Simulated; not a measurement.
## Calculated Al-27 NMR of the central transition for Al6AsP5O24

Cell: a COD entry (perhaps calculated rather than measured), relaxed with PBE at fixed cell and then changed (atom 8 (P) replaced by As, ions relaxed).

```cif
data_Al6AsP5O24
_symmetry_space_group_name_H-M 'P222'
_symmetry_Int_Tables_number 16
_cell_length_a 4.8904
_cell_length_b 9.0682
_cell_length_c 10.9793
_cell_angle_alpha 90.000
_cell_angle_beta 90.000
_cell_angle_gamma 90.000
loop_
_atom_site_label
_atom_site_type_symbol
_atom_site_symmetry_multiplicity
_atom_site_Wyckoff_symbol
_atom_site_fract_x
_atom_site_fract_y
_atom_site_fract_z
Al1 Al 1 h 0.5000 0.5000 0.5000
Al2 Al 1 f 0.5000 0.0000 0.5000
Al3 Al 4 u 0.2692 0.7441 0.1715
P7 P 1 c 0.0000 0.5000 0.0000
As As 1 a 0.0000 0.0000 0.0000
P9 P 4 u 0.2261 0.7482 0.6639
O13 O 4 u 0.0829 0.7477 0.3084
O17 O 4 u 0.3836 0.7432 0.7864
O21 O 4 u 0.1879 0.5935 0.0810
O25 O 4 u 0.7855 0.9035 0.9114
O29 O 4 u 0.2949 0.8891 0.5929
O33 O 4 u 0.7103 0.6096 0.4105
```

One atom of each set is listed; the run and its k-mesh use a cell of 36 atoms with edges of 4.89, 10.98, 9.07 Å.

Method: Kohn–Sham DFT, PBE, plane waves and PAW, scalar-relativistic, 420 eV cutoff, Γ-centred 5×2×3 k-points, Fermi–Dirac smearing 0.02 eV.

Al-27 has I = 5/2 and Q = 146.6 mb (Pyykkö 2018); at 21.1 T its Larmor frequency is ν₀ = 234.3 MHz. Only the quadrupole interaction is simulated: positions count from each site's isotropic chemical shift, and J coupling is left out, as are shift anisotropy and dipolar coupling, which fast spinning averages.

(1) Simulate the second-order pattern (fast magic-angle spinning, Gaussian broadening 0.02 kHz) of site Al3 (4 O at 1.73–1.76 Å).

## Answers

(1) The calculation gives C_Q = -2.67 MHz and η = 0.54, so ν_Q = 0.400 MHz and the centre of gravity lies at -0.852 ppm (-0.200 kHz).

```csv
offset (kHz),height
-0.5011,0
-0.4845,2
-0.4678,7
-0.4512,9
-0.4346,9
-0.4179,9
-0.4013,10
-0.3847,18
-0.3680,28
-0.3514,30
-0.3348,33
-0.3181,35
-0.3015,39
-0.2848,47
-0.2682,78
-0.2516,100
-0.2349,80
-0.2183,72
-0.2017,71
-0.1850,74
-0.1684,85
-0.1518,95
-0.1351,76
-0.1185,63
-0.1019,56
-0.0852,51
-0.0686,47
-0.0520,44
-0.0353,41
-0.0187,28
-0.0021,5
0.0146,0
```

The relaxation (7 steps) took 82 s of wall time (5 min of CPU time) and 2.1 GiB at its peak, on 4 threads of Intel Xeon 6975P-C (Granite Rapids) (x86_64; 90 cores open to the job, memory cap 8.0 GiB, no GPU), a shared host with a load of 0.5 a core.
